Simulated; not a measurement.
A crystal relaxed with r2SCAN has space group I4_1/amd:1 (No. 141) and a = 4.457 Å, c = 9.210 Å.

```csv
atom,site,x,y,z
Xx,4a,0.0000,0.5000,0.2500
N,8e,0.5000,0.0000,0.4902
Zr,4b,0.5000,0.0000,0.2500
```

With r2SCAN the gap is 1.01 eV and direct, at Γ. HSE06 gives a direct gap of 1.60 eV at Γ. Meshes: r2SCAN 8×8×8, HSE06 6×6×6.

Problem. Which element is Xx?
A. Cd
B. Mg
C. Ba
D. Zn

Solution. B. Xx is Mg: MgZrN₂, ordered on the rocksalt lattice (I4_1/amd) with 8 atoms a cell. Mg has 6 N at 2.23–2.39 Å; N has 3 Zr at 2.21–2.23 Å and 3 Mg at 2.23–2.39 Å; Zr has 6 N at 2.21–2.23 Å.

The cell comes from a prototype generator: it can be a known phase or a hypothetical one. Spin polarisation is off.
